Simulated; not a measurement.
All numbers below come from an electronic-structure code, DFT PBE, scalar-relativistic, plane waves, PAW. Settings: cutoff 420 eV, Γ-centred meshes spaced at most about 0.3 Å⁻¹, and about 0.25 Å⁻¹ or finer for metals (2π included), Gaussian smearing. No spin polarisation.

Each guess is relaxed in cell and atoms at zero pressure, on a coarse mesh first where it starts far from rest and then on a converged one. The steps can't lower the symmetry of the start, but it can rise. Energies are static (0 K, no zero-point motion).

Two unrelaxed guesses for Al4NF:

Guess 1.

```cif
data_structure
_symmetry_space_group_name_H-M 'P-43m'
_symmetry_Int_Tables_number 215
_cell_length_a 4.0873
_cell_length_b 4.0873
_cell_length_c 4.0873
_cell_angle_alpha 90.000
_cell_angle_beta 90.000
_cell_angle_gamma 90.000
_cell_volume 68.28
loop_
_atom_site_label
_atom_site_type_symbol
_atom_site_symmetry_multiplicity
_atom_site_Wyckoff_symbol
_atom_site_fract_x
_atom_site_fract_y
_atom_site_fract_z
_atom_site_occupancy
Al1 Al 4 e 0.15673 0.15673 0.84327 1
N1 N 1 a 0.00000 0.00000 0.00000 1
F1 F 1 b 0.50000 0.50000 0.50000 1
```

Guess 2.

```cif
data_structure
_symmetry_space_group_name_H-M 'Cmmm'
_symmetry_Int_Tables_number 65
_cell_length_a 5.1017
_cell_length_b 8.3687
_cell_length_c 3.9883
_cell_angle_alpha 90.000
_cell_angle_beta 90.000
_cell_angle_gamma 90.000
_cell_volume 170.28
loop_
_atom_site_label
_atom_site_type_symbol
_atom_site_symmetry_multiplicity
_atom_site_Wyckoff_symbol
_atom_site_fract_x
_atom_site_fract_y
_atom_site_fract_z
_atom_site_occupancy
Al1 Al 4 i 0.50000 0.33057 0.00000 1
Al2 Al 4 f 0.25000 0.25000 0.50000 1
N1 N 2 d 0.00000 0.00000 0.50000 1
F1 F 2 b 0.50000 0.00000 0.00000 1
```

Question: Do they relax into the same structure? If not, which is lower?

Answer: No. Guess 1 ends lower, by 102 meV/atom. Guess 1: P-43m at 11.4 Å³/atom → P-43m at 15.1 Å³/atom; Guess 2: Cmmm at 14.2 Å³/atom → Cmmm at 15.1 Å³/atom. Counting F or N atoms around Al (for each partner element, those within 1.25 times its shortest distance or 1.15 times the sum of covalent radii, where it is the nearest in units of that sum or under 1.3; a plus sign parts groups by distance over the sum of covalent radii; a slash parts the counts of unlike sites), the end of guess 1 has Al 1+1 and the end of guess 2 has Al 1/2. End of guess 1. Conventional cell: a = 4.496 Å. Al is surrounded by 1 N at 1.85 Å, 1 F at 2.04 Å and 12 Al at 3.02–3.34 Å; around N lie 4 Al at 1.85 Å; F is surrounded by 4 Al at 2.04 Å. End of guess 2. Conventional cell: a = 5.260 Å, b = 6.745 Å, c = 5.117 Å. Al on a site of symmetry m2m has 1 F at 1.79 Å, 2 Al at 2.64 Å and 4 Al at 2.88 Å; N has 4 Al at 2.14 Å; F is surrounded by 2 Al at 1.79 Å; 1 more site not described.

Ends held by symmetry can be saddle points.
